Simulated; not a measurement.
This is a band-structure calculation with a PAW code on a free-standing 1T monolayer of WS₂; the level of theory is PBE. The geometry is the r2SCAN minimum.

input.yaml:
```yaml
crystal:
  lattice:
    - [3.2318860413, 0.0, 0.0]
    - [-1.6159430207, 2.7988954139, 0.0]
    - [0.0, 0.0, 30.3448279144]
  atoms:
    - { symbol: W, position: [0.0, 0.0, 0.2965909059] }
    - { symbol: S, position: [0.3333333333, 0.6666666667, 0.3474123047] }
    - { symbol: S, position: [0.6666666667, 0.3333333333, 0.2457695071] }
  periodic: [true, true, false]
kpoints:
  mp_grid: { grid: [12, 12, 1] }
  band_path:
    path:
      - [0, 0, 0]
      - [0.5, 0, 0]
      - [0.3333333333333, 0.3333333333333, 0]
      - [0, 0, 0]
    npoints: 10
hamiltonian:
  xc: pbe
scf:
  occupations: { method: fermi_dirac, width: 0.02 }
  n_extra_bands: 4
output:
  forces: true
  stress: true
  eigenvalues: true
```

Run as `dft run input.yaml --threads 2 --pin off --max-ram 20275MiB --backend cpu --events-out ev --progress --plain --runs-dir out`. Wall time 4.1 s on 2 threads of AMD EPYC 7R13 Processor (Zen 3) (shared host), load about 2.9 per core; peak host memory 0.73 GiB.

What the program printed (shortened):
```
Functional definition: PBE
  parameter kappa = 0.804
  parameter beta = 0.06672455060314922
  exchange = pbe_x(kappa = kappa, mu = beta*pi^2/3)
  correlation = pbe_c(beta = beta)
Crystal: 3 atoms, lattice volume = 274.491 Å³
Basis set: ecut = 420 eV, 5477 PW (Γ)
Bands: 17, of which v1, the nominal top of the filled ones, is band 13 counted from 1 (12 counted from 0)
Symmetry: 12 space group operations
Space group: P-3m1 (ITA 164)
k-points: 19 of 144
SCF iter   1: HF=-12190.525238 eV  Δρ=2.06e-3  dr2=1.12e-2
SCF iter   2: HF=-12190.525525 eV  Δρ=8.50e-4  dr2=1.97e-3
SCF iter   3: HF=-12190.525297 eV  Δρ=1.71e-4  dr2=8.22e-5
SCF iter   4: HF=-12190.525380 eV  Δρ=5.83e-5  dr2=1.24e-5
SCF iter   5: HF=-12190.525382 eV  Δρ=1.55e-5  dr2=6.46e-7
SCF iter   6: HF=-12190.525383 eV  Δρ=5.33e-6  dr2=2.39e-7
SCF iter   7: HF=-12190.525383 eV  Δρ=1.95e-6  dr2=2.69e-8
SCF 1 converged in 7 iterations: F = -12190.525384 eV  dr2 = 2.69e-8
NSCF: frozen V_eff on 31 k-points
Free energy (F): -12190.525384 eV
Internal energy: -12190.520982 eV  (E = F + TS)
E sigma→0 (E₀):  -12190.523183 eV
Entropy (-TS):   -0.004401 eV (-1.467 meV/atom)
Fermi energy:    -4.896605 eV
--- Per-component energies (eV) ---
  E_band       = -623.259356
  E_kinetic    = 665.097021
  E_local      = -43307.383828
  E_nonlocal   = 57.573639
  E_hartree    = 21255.194596
  E_xc         = -461.274993
  E_vxc        = -413.824401
  E_paw        = -9763.144639
  E_vpaw       = -135.094452
  E_ewald      = 19363.417279
  E_smearing   = -0.004401
--- Forces (eV/Å), atoms counted from 1 ---
  atom   1  W       0.00000      0.00000      0.00000
  atom   2  S       0.00000      0.00000      0.34389
  atom   3  S       0.00000      0.00000    -0.34389
--- 2D stress c σ (N/m, compression-positive) ---
        0.646199       0.000000       0.000000
        0.000000       0.646199       0.000000
        0.000000       0.000000       0.000000
  P = ½ c Tr σ = 0.6462 N/m
```

Levels along the path, in eV from the valence top (v1 is the last filled band, c1 the first empty one):

| point | distance (1/Å) | v1 | c1 |
| --- | --- | --- | --- |
| Γ | 0.00 | -1.34 | -1.33 |
| · | 0.56 | -2.13 | 0.14 |
| M | 1.12 | -2.72 | 0.78 |
| · | 1.45 | -1.33 | 0.63 |
| K | 1.77 | 0.00 | 0.09 |
| · | 2.42 | -1.31 | -0.56 |
| Γ | 3.07 | -1.34 | -1.33 |

With PBE the bands overlap by 1.33 eV (counted from 1, band 13 peaks at K and band 14 bottoms out at Γ): no gap. The gap is the least over the mesh and the extra points. The mean in-plane stress at these positions is +0.65 N/m, compression counted positive. The largest force is 0.34 eV/Å.

Simulation only: spin-unpolarised, and no claim that this is the phase found in nature.

No spin-orbit coupling is included; it can move band edges with weight on the heavy atoms by tenths of an eV.

Where bands overlap, v1 and c1 are numbered by the electron count and aren't everywhere filled or empty.

Overlapping bands make a metal at that level, for which these meshes are coarse; small forces, stresses and energy differences are uncertain.
